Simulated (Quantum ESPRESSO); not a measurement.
# 2H-MoS2, 1 layer: cutoff convergence, part 2 of 3

Wanted: the cheapest sound input for 2H-MoS2, 1 layer, from a series that sets result against time.

Quantum ESPRESSO 7.5; plane-wave DFT, PBE, SG15 norm-conserving pseudopotentials.

So far. Step 2 (Self-consistent run: ecutwfc 90 Ry, ecutrho 360 Ry): Inside the slab this potential holds the local part of the pseudopotentials, which can be repulsive at the nuclei; only its value in the vacuum has a meaning of its own. Step 3 (SCF with pw.x: ecutwfc 75 Ry, ecutrho 300 Ry): Counted from each run's own zero (the valence top), the vacuum level differs from the first run's by +0 meV.

## (4) SCF with pw.x: ecutwfc 60 Ry, ecutrho 240 Ry

c2.in

```
&control
  prefix = 'c2'
  outdir = './out'
  pseudo_dir = './pseudo'
  calculation = 'scf'
  tprnfor = .true.
/
&system
  ibrav = 0
  nat = 3
  ntyp = 2
  ecutwfc = 60
  ecutrho = 240
  occupations = 'smearing'
  smearing = 'fd'
  degauss = 0.004
  assume_isolated = 'esm'
  esm_bc = 'bc1'
/
&electrons
  conv_thr = 1e-07
  mixing_beta = 0.4
  electron_maxstep = 120
  mixing_mode = 'local-TF'
/
ATOMIC_SPECIES
  S   32.0600  S_ONCV_PBE-1.2.upf
  Mo  95.9500  Mo_ONCV_PBE-1.2.upf
CELL_PARAMETERS angstrom
  3.18000000000000 0.00000000000000 0.00000000000000
  -1.59000000000000 2.75396078403451 0.00000000000000
  0.00000000000000 0.00000000000000 20.26259773799958
ATOMIC_POSITIONS crystal
  S   0.333333333333 0.666666666667 -0.080507884038
  Mo  0.000000000000 0.000000000000 0.000000000000
  S   0.333333333333 0.666666666667 0.080507884038
K_POINTS automatic
  12 12 1 0 0 0
```

Command:

```sh
> OMP_NUM_THREADS=1 mpirun -n 4 pw.x -nk 4 -in c2.in > c2.out
```

Log:

```text
[banner, memory and clock lines left out]
Program PWSCF v.7.5 starts
[...]
Message from routine setup:
[...]
number of electrons       =        26.00
     number of Kohn-Sham states=           17
     kinetic-energy cutoff     =      60.0000  Ry
     charge density cutoff     =     240.0000  Ry
[...]
number of k points=    19  Fermi-Dirac smearing, width (Ry)=  0.0040
[...]
Dense  grid:    75291 G-vectors     FFT dimensions: (  30,  30, 192)
[...]
negative rho (up, down):  1.613E-04 0.000E+00
     Starting wfcs are random
[...]
negative rho (up, down):  2.393E-08 0.000E+00
[...]
estimated scf accuracy    <       0.09143032 Ry
[...]
estimated scf accuracy    <       0.04914196 Ry
[...]
estimated scf accuracy    <       0.02352512 Ry
[...]
estimated scf accuracy    <       0.01104206 Ry
[...]
estimated scf accuracy    <       0.00356572 Ry
[...]
estimated scf accuracy    <       0.00250996 Ry
[...]
estimated scf accuracy    <       0.00055816 Ry
[...]
estimated scf accuracy    <       0.00116593 Ry
[...]
negative rho (up, down):  3.577E-04 0.000E+00
[...]
estimated scf accuracy    <       0.00043513 Ry
[...]
negative rho (up, down):  7.502E-04 0.000E+00
[...]
estimated scf accuracy    <       0.00021407 Ry
[...]
negative rho (up, down):  5.827E-04 0.000E+00
[...]
estimated scf accuracy    <       0.00004666 Ry
[...]
negative rho (up, down):  4.382E-04 0.000E+00
[...]
estimated scf accuracy    <       0.00019597 Ry
[...]
negative rho (up, down):  1.039E-03 0.000E+00
[...]
estimated scf accuracy    <       0.00009665 Ry
[...]
negative rho (up, down):  2.262E-04 0.000E+00
[...]
estimated scf accuracy    <       0.00071312 Ry
[...]
negative rho (up, down):  1.392E-04 0.000E+00
[...]
estimated scf accuracy    <       0.00000283 Ry
[...]
negative rho (up, down):  1.197E-05 0.000E+00
[...]
estimated scf accuracy    <       0.00000410 Ry
[...]
negative rho (up, down):  2.294E-05 0.000E+00
[...]
estimated scf accuracy    <       0.00000203 Ry
[...]
negative rho (up, down):  9.182E-06 0.000E+00
[...]
estimated scf accuracy    <       0.00000137 Ry
[...]
negative rho (up, down):  4.037E-06 0.000E+00
[...]
estimated scf accuracy    <       0.00000057 Ry
[...]
the Fermi energy is    -5.0374 ev
!    total energy              =    -178.24827362 Ry
     estimated scf accuracy    <       0.00000002 Ry
     smearing contrib. (-TS)   =      -0.00000000 Ry
     internal energy E=F+TS    =    -178.24827361 Ry
[...]
one-electron contribution =     680.66563036 Ry
     hartree contribution      =    -345.36170327 Ry
     xc contribution           =     -24.59898016 Ry
     ewald contribution        =    -488.95322054 Ry
     convergence has been achieved in  20 iterations
[...]
Total force =     0.061563     Total SCF correction =     0.000392
[...]
```

Elapsed: 49 s, on 4 MPI ranks of Arm Neoverse V2, shared host; peak memory 0.42 GiB.

This step gave:

| Quantity | Value |
| --- | --- |
| free energy | -2425.1913 eV |
| Fermi energy | -5.037 eV |
| valence top, on the run's zero | -5.846 eV |
| conduction bottom, on the run's zero | -4.162 eV |
| vacuum line at the lower end of the cell, over the valence top | 5.846 eV |
| vacuum line at the upper end of the cell, over the valence top | 5.846 eV |

The program's own clock; routines nest. Time by routine:

```
     routine  wall time (s)  calls
       PWSCF           48.8      1
   electrons           48.1      1
     c_bands          36.92     21
     cegterg          33.58    110
       h_psi          27.23    918
    vloc_psi          24.29    918
        fftw          23.87  19871
     mix_rho           7.15     21
        ffts           3.68   1948
    sum_band           2.84     21
  add_vuspsi           1.44    918
      calbec           1.42    938
h_psi:calbec           1.38    918
    v_of_rho           1.04     21
```

Counted from each run's own zero (the valence top), the vacuum level differs from the first run's by -1 meV.

## (5) SCF with pw.x: ecutwfc 51 Ry, ecutrho 204 Ry

c3.in is the input of step 4 with these lines changed:

```diff
@@ -1,3 +1,3 @@
 &control
-  prefix = 'c2'
+  prefix = 'c3'
   outdir = './out'
@@ -11,4 +11,4 @@
   ntyp = 2
-  ecutwfc = 60
-  ecutrho = 240
+  ecutwfc = 51
+  ecutrho = 204
   occupations = 'smearing'
```

Command:

```sh
> OMP_NUM_THREADS=1 mpirun -n 4 pw.x -nk 4 -in c3.in > c3.out
```

Log:

```text
[banner, memory and clock lines left out]
Program PWSCF v.7.5 starts
[...]
Message from routine setup:
[...]
number of electrons       =        26.00
     number of Kohn-Sham states=           17
     kinetic-energy cutoff     =      51.0000  Ry
     charge density cutoff     =     204.0000  Ry
[...]
number of k points=    19  Fermi-Dirac smearing, width (Ry)=  0.0040
[...]
Dense  grid:    59053 G-vectors     FFT dimensions: (  27,  27, 180)
[...]
negative rho (up, down):  2.711E-04 0.000E+00
     Starting wfcs are random
[...]
negative rho (up, down):  2.198E-08 0.000E+00
[...]
estimated scf accuracy    <       0.09155608 Ry
[...]
estimated scf accuracy    <       0.04937351 Ry
[...]
estimated scf accuracy    <       0.02284841 Ry
[...]
estimated scf accuracy    <       0.00765972 Ry
[...]
estimated scf accuracy    <       0.00480910 Ry
[...]
estimated scf accuracy    <       0.00199759 Ry
[...]
estimated scf accuracy    <       0.00147640 Ry
[...]
estimated scf accuracy    <       0.00083391 Ry
[...]
negative rho (up, down):  6.950E-05 0.000E+00
[...]
estimated scf accuracy    <       0.00049173 Ry
[...]
negative rho (up, down):  7.171E-04 0.000E+00
[...]
estimated scf accuracy    <       0.00060414 Ry
[...]
negative rho (up, down):  5.932E-04 0.000E+00
[...]
estimated scf accuracy    <       0.00035146 Ry
[...]
negative rho (up, down):  1.229E-04 0.000E+00
[...]
estimated scf accuracy    <       0.00004905 Ry
[...]
negative rho (up, down):  1.266E-04 0.000E+00
[...]
estimated scf accuracy    <       0.00003979 Ry
[...]
negative rho (up, down):  1.097E-04 0.000E+00
[...]
estimated scf accuracy    <       0.00000890 Ry
[...]
negative rho (up, down):  7.764E-05 0.000E+00
[...]
estimated scf accuracy    <       0.00000074 Ry
[...]
negative rho (up, down):  6.515E-05 0.000E+00
[...]
estimated scf accuracy    <       0.00000241 Ry
[...]
negative rho (up, down):  1.244E-05 0.000E+00
[...]
estimated scf accuracy    <       0.00000197 Ry
[...]
negative rho (up, down):  1.113E-07 0.000E+00
[...]
estimated scf accuracy    <       0.00000190 Ry
[...]
negative rho (up, down):  1.057E-07 0.000E+00
[...]
estimated scf accuracy    <       0.00000134 Ry
[...]
negative rho (up, down):  1.268E-05 0.000E+00
[...]
estimated scf accuracy    <       0.00000082 Ry
[...]
negative rho (up, down):  4.336E-06 0.000E+00
[...]
estimated scf accuracy    <       0.00000083 Ry
[...]
negative rho (up, down):  1.355E-07 0.000E+00
[...]
estimated scf accuracy    <       0.00000081 Ry
[...]
negative rho (up, down):  1.215E-05 0.000E+00
[...]
estimated scf accuracy    <       0.00000089 Ry
[...]
negative rho (up, down):  6.514E-06 0.000E+00
[...]
estimated scf accuracy    <       0.00000149 Ry
[...]
negative rho (up, down):  2.987E-06 0.000E+00
[...]
estimated scf accuracy    <       0.00000074 Ry
[...]
negative rho (up, down):  3.108E-06 0.000E+00
[...]
estimated scf accuracy    <       0.00000010 Ry
[...]
negative rho (up, down):  5.634E-07 0.000E+00
[...]
estimated scf accuracy    <       0.00000124 Ry
[...]
estimated scf accuracy    <       0.00000052 Ry
[...]
the Fermi energy is    -5.0393 ev
!    total energy              =    -178.24751074 Ry
     estimated scf accuracy    <          2.7E-09 Ry
     smearing contrib. (-TS)   =      -0.00000000 Ry
     internal energy E=F+TS    =    -178.24751074 Ry
[...]
one-electron contribution =     680.67181145 Ry
     hartree contribution      =    -345.36666270 Ry
     xc contribution           =     -24.59943894 Ry
     ewald contribution        =    -488.95322054 Ry
     convergence has been achieved in  29 iterations
[...]
Total force =     0.060851     Total SCF correction =     0.000140
[...]
```

Elapsed: 52 s, on 4 MPI ranks; peak memory 0.37 GiB.

Read from the output:

```
free energy                                                    : -2425.1809 eV
Fermi energy                                                   : -5.039 eV
valence top, on the run's zero                                 : -5.848 eV
conduction bottom, on the run's zero                           : -4.163 eV
gap by band count                                              : 1.686 eV
vacuum line at the lower end of the cell, over the valence top : 5.848 eV
vacuum line at the upper end of the cell, over the valence top : 5.848 eV
```

The program's own clock; routines nest. Time by routine:

```
     routine  wall time (s)  calls
       PWSCF          51.42      1
   electrons          50.82      1
     c_bands          36.56     30
     cegterg          32.95    155
       h_psi           27.5   1010
        fftw          25.41  23566
    vloc_psi          24.83   1010
     mix_rho           9.36     30
        ffts           5.11   3042
    sum_band           3.54     30
  add_vuspsi            1.3   1010
      calbec           1.29   1030
h_psi:calbec           1.26   1010
    v_of_rho           1.16     30
```

Counted from each run's own zero (the valence top), the vacuum level differs from the first run's by +1 meV.

## (6) Self-consistent run: ecutwfc 42 Ry, ecutrho 168 Ry

c4.in is the input of step 5 with these lines changed:

```diff
@@ -1,3 +1,3 @@
 &control
-  prefix = 'c3'
+  prefix = 'c4'
   outdir = './out'
@@ -11,4 +11,4 @@
   ntyp = 2
-  ecutwfc = 51
-  ecutrho = 204
+  ecutwfc = 42
+  ecutrho = 168
   occupations = 'smearing'
```

Command:

```sh
> OMP_NUM_THREADS=1 mpirun -n 4 pw.x -nk 4 -in c4.in > c4.out
```

Log:

```text
[banner, memory and clock lines left out]
Program PWSCF v.7.5 starts
[...]
Message from routine setup:
[...]
number of electrons       =        26.00
     number of Kohn-Sham states=           17
     kinetic-energy cutoff     =      42.0000  Ry
     charge density cutoff     =     168.0000  Ry
[...]
number of k points=    19  Fermi-Dirac smearing, width (Ry)=  0.0040
[...]
Dense  grid:    44209 G-vectors     FFT dimensions: (  25,  25, 160)
[...]
negative rho (up, down):  2.945E-04 0.000E+00
     Starting wfcs are random
[...]
negative rho (up, down):  5.513E-08 0.000E+00
[...]
estimated scf accuracy    <       0.09004511 Ry
[...]
estimated scf accuracy    <       0.04924119 Ry
[...]
estimated scf accuracy    <       0.02224594 Ry
[...]
estimated scf accuracy    <       0.00829168 Ry
[...]
estimated scf accuracy    <       0.00440739 Ry
[...]
estimated scf accuracy    <       0.00228624 Ry
[...]
estimated scf accuracy    <       0.00106134 Ry
[...]
estimated scf accuracy    <       0.00055823 Ry
[...]
negative rho (up, down):  3.315E-04 0.000E+00
[...]
estimated scf accuracy    <       0.00120938 Ry
[...]
negative rho (up, down):  7.174E-04 0.000E+00
[...]
estimated scf accuracy    <       0.00081230 Ry
[...]
negative rho (up, down):  6.011E-04 0.000E+00
[...]
estimated scf accuracy    <       0.00034505 Ry
[...]
negative rho (up, down):  2.270E-04 0.000E+00
[...]
estimated scf accuracy    <       0.00028865 Ry
[...]
negative rho (up, down):  1.534E-04 0.000E+00
[...]
estimated scf accuracy    <       0.00002865 Ry
[...]
negative rho (up, down):  5.279E-05 0.000E+00
[...]
estimated scf accuracy    <       0.00000298 Ry
[...]
negative rho (up, down):  3.345E-05 0.000E+00
[...]
estimated scf accuracy    <       0.00003420 Ry
[...]
negative rho (up, down):  1.900E-06 0.000E+00
[...]
estimated scf accuracy    <       0.00000572 Ry
[...]
negative rho (up, down):  3.149E-07 0.000E+00
[...]
estimated scf accuracy    <       0.00000533 Ry
[...]
negative rho (up, down):  3.226E-06 0.000E+00
[...]
estimated scf accuracy    <       0.00000464 Ry
[...]
negative rho (up, down):  1.121E-06 0.000E+00
[...]
estimated scf accuracy    <       0.00000294 Ry
[...]
negative rho (up, down):  3.006E-07 0.000E+00
[...]
estimated scf accuracy    <       0.00000269 Ry
[...]
negative rho (up, down):  3.966E-06 0.000E+00
[...]
estimated scf accuracy    <       0.00000024 Ry
[...]
the Fermi energy is    -5.0364 ev
!    total energy              =    -178.24661852 Ry
     estimated scf accuracy    <       0.00000008 Ry
     smearing contrib. (-TS)   =      -0.00000000 Ry
     internal energy E=F+TS    =    -178.24661852 Ry
[...]
one-electron contribution =     680.68037144 Ry
     hartree contribution      =    -345.37397586 Ry
     xc contribution           =     -24.59979355 Ry
     ewald contribution        =    -488.95322055 Ry
     convergence has been achieved in  22 iterations
[...]
Total force =     0.060692     Total SCF correction =     0.000898
[...]
```

Run time: 25 s. Hardware: 4 MPI ranks; peak memory 0.31 GiB; 98 s of CPU time.

Numbers from this step:

```
free energy                                                    : -2425.1688 eV
Fermi energy                                                   : -5.036 eV
valence top, on the run's zero                                 : -5.846 eV
conduction bottom, on the run's zero                           : -4.159 eV
gap by band count                                              : 1.687 eV
vacuum line at the lower end of the cell, over the valence top : 5.846 eV
vacuum line at the upper end of the cell, over the valence top : 5.846 eV
```

The program's own clock; routines nest. Time by routine:

```
     routine  wall time (s)  calls
       PWSCF          24.07      1
   electrons          23.66      1
     c_bands          17.15     23
     cegterg           15.4    120
       h_psi          11.97    839
    vloc_psi          10.35    839
        fftw          10.07  18899
     mix_rho           4.34     23
        ffts           2.06   2230
    sum_band           1.45     23
  add_vuspsi           0.79    839
      calbec           0.79    859
h_psi:calbec           0.76    839
    v_of_rho           0.62     23
```

Counted from each run's own zero (the valence top), the vacuum level differs from the first run's by -1 meV.

## (7) Self-consistent run: ecutwfc 33 Ry, ecutrho 132 Ry

c5.in is the input of step 6 with these lines changed:

```diff
@@ -1,3 +1,3 @@
 &control
-  prefix = 'c4'
+  prefix = 'c5'
   outdir = './out'
@@ -11,4 +11,4 @@
   ntyp = 2
-  ecutwfc = 42
-  ecutrho = 168
+  ecutwfc = 33
+  ecutrho = 132
   occupations = 'smearing'
```

Command:

```sh
> OMP_NUM_THREADS=1 mpirun -n 4 pw.x -nk 4 -in c5.in > c5.out
```

Log:

```text
[banner, memory and clock lines left out]
Program PWSCF v.7.5 starts
[...]
Message from routine setup:
[...]
number of electrons       =        26.00
     number of Kohn-Sham states=           17
     kinetic-energy cutoff     =      33.0000  Ry
     charge density cutoff     =     132.0000  Ry
[...]
number of k points=    19  Fermi-Dirac smearing, width (Ry)=  0.0040
[...]
Dense  grid:    30381 G-vectors     FFT dimensions: (  24,  24, 144)
[...]
negative rho (up, down):  4.151E-04 0.000E+00
     Starting wfcs are random
[...]
negative rho (up, down):  7.137E-07 0.000E+00
[...]
estimated scf accuracy    <       0.08867484 Ry
[...]
estimated scf accuracy    <       0.04794523 Ry
[...]
estimated scf accuracy    <       0.02178869 Ry
[...]
estimated scf accuracy    <       0.00575202 Ry
[...]
estimated scf accuracy    <       0.00218831 Ry
[...]
estimated scf accuracy    <       0.00118069 Ry
[...]
estimated scf accuracy    <       0.00106690 Ry
[...]
estimated scf accuracy    <       0.00125100 Ry
[...]
negative rho (up, down):  9.982E-05 0.000E+00
[...]
estimated scf accuracy    <       0.00032059 Ry
[...]
negative rho (up, down):  1.742E-06 0.000E+00
[...]
estimated scf accuracy    <       0.00197869 Ry
[...]
negative rho (up, down):  3.264E-04 0.000E+00
[...]
estimated scf accuracy    <       0.00008310 Ry
[...]
negative rho (up, down):  6.073E-06 0.000E+00
[...]
estimated scf accuracy    <       0.00009341 Ry
[...]
negative rho (up, down):  1.105E-05 0.000E+00
[...]
estimated scf accuracy    <       0.00000831 Ry
[...]
negative rho (up, down):  1.255E-05 0.000E+00
[...]
estimated scf accuracy    <       0.00001019 Ry
[...]
negative rho (up, down):  7.189E-06 0.000E+00
[...]
estimated scf accuracy    <       0.00000468 Ry
[...]
negative rho (up, down):  1.602E-08 0.000E+00
[...]
estimated scf accuracy    <       0.00000309 Ry
[...]
negative rho (up, down):  8.605E-07 0.000E+00
[...]
estimated scf accuracy    <       0.00000084 Ry
[...]
negative rho (up, down):  4.482E-06 0.000E+00
[...]
estimated scf accuracy    <       0.00000062 Ry
[...]
negative rho (up, down):  4.333E-06 0.000E+00
[...]
estimated scf accuracy    <       0.00000050 Ry
[...]
negative rho (up, down):  4.867E-06 0.000E+00
[...]
estimated scf accuracy    <       0.00000047 Ry
[...]
estimated scf accuracy    <       0.00000017 Ry
[...]
the Fermi energy is    -5.0422 ev
!    total energy              =    -178.24404174 Ry
     estimated scf accuracy    <       0.00000003 Ry
     smearing contrib. (-TS)   =      -0.00000000 Ry
     internal energy E=F+TS    =    -178.24404174 Ry
[...]
one-electron contribution =     680.69091384 Ry
     hartree contribution      =    -345.38274640 Ry
     xc contribution           =     -24.59898864 Ry
     ewald contribution        =    -488.95322054 Ry
     convergence has been achieved in  22 iterations
[...]
Total force =     0.059751     Total SCF correction =     0.000044
[...]
```

Wall time 20 s (4 MPI ranks); peak memory 0.27 GiB.

This step gave:

- free energy: -2425.1337 eV
- Fermi energy: -5.042 eV
- valence top, on the run's zero: -5.853 eV
- conduction bottom, on the run's zero: -4.163 eV
- gap by band count: 1.690 eV
- vacuum line at the lower end of the cell, over the valence top: 5.853 eV
- vacuum line at the upper end of the cell, over the valence top: 5.853 eV

The program's own clock; routines nest. Time by routine:

```
     routine  wall time (s)  calls
       PWSCF          19.51      1
   electrons          19.16      1
     c_bands           13.6     23
     cegterg           12.3    120
       h_psi          10.07    778
    vloc_psi              9    778
        fftw           8.97  17827
     mix_rho           3.61     23
        ffts           1.99   2234
    sum_band           1.32     23
    v_of_rho           0.53     23
  add_vuspsi           0.52    778
      calbec           0.52    798
h_psi:calbec           0.51    778
```

Counted from each run's own zero (the valence top), the vacuum level differs from the first run's by +6 meV.

(Continued in part 3 of 3.)

[Logs are printed without paths, hosts, clocks, repeated set-up lines and the standing remarks that a program may print on its own settings, such as how far it seeks lower states.]

[Hosts, paths, dates, database ids (printed as entryN), source tags and the programs' standing remarks are cut or masked in the printed files.]

[Maps of the electrostatic potential energy from the unnamed code leave out the sawtooth potential of an applied field or a dipole correction, so their vacuum need not be flat; planar profiles and work functions include it.]
